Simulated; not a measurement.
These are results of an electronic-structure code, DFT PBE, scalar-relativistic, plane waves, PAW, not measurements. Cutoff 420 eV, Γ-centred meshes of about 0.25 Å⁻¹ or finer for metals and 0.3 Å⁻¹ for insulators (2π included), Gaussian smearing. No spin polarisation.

Temperature and zero-point effects are left out.

Two forms of Be2SeO2 were relaxed alike.

A.

```xyz
5
Lattice="1.3508 0.7799 12.2120 -1.3508 0.7799 12.2120 0.0000 -1.5598 12.2120" Properties=species:S:1:pos:R:3 pbc="T T T"
Be    0.0000    0.0000   36.0490
Be    0.0000    0.0000   27.4520
Se    0.0000    0.0000    7.3276
O     0.0000    0.0000   23.8371
O     0.0000    0.0000   15.2420
```

B.

```xyz
5
Lattice="2.7062 0.0000 0.0000 -1.3531 2.3436 0.0000 0.0000 0.0000 11.4926" Properties=species:S:1:pos:R:3 pbc="T T T"
Be    0.0000    1.5624    4.3128
Be    1.3531    0.7812    7.1798
Se    0.0000    0.0000    0.0000
O     1.3531    0.7812    4.2979
O     0.0000    1.5624    7.1947
```

Task: Which would you expect to be lower, and how large is the difference?

Result: They are level within the accuracy (3 meV/atom apart, with B the lower in these runs). A has space group R3m (No. 160), 15.4 Å³/atom and no gap on its mesh; B has space group P-3m1 (No. 164), 14.6 Å³/atom and no gap. Counting O or Se atoms around Be (for each partner element, those within 1.25 times its shortest distance or 1.15 times the sum of covalent radii, where it is the nearest in units of that sum or under 1.3), A and B both have Be 3. Both come from trial cells of a structure search, whose lowest cell (P1, 15.3 Å³/atom) lies 92 meV/atom below the lower of the two.

The k mesh leaves some 4 meV/atom of noise in the energy of each metallic cell. Weakly bound directions are ill-defined at this level, which has no dispersion term (R3m, P-3m1), and this can change margins and order among such cells. With atoms moved at random, B (by 92 meV/atom) fell into a lower structure. A had no clear such test and can be a saddle point. Some candidate types were left out of the draw beforehand, so a known form may be missing.

Wall-clock times, where recorded: PBE cell relaxation (3 runs, 5 to 10 atoms), 4.2 s to 8.2 min each on one thread; PBE phonon run, 90 s on 3 threads. They ran on AMD EPYC 9R45 (Zen 5). Launch command of the longest: `dft run input.yaml --threads 1 --pin off --max-ram 2560MiB --backend cpu --events-out ev --progress --plain --runs-dir out`. Each time covers all that its run computed. The hosts were shared, and the program was a development build.
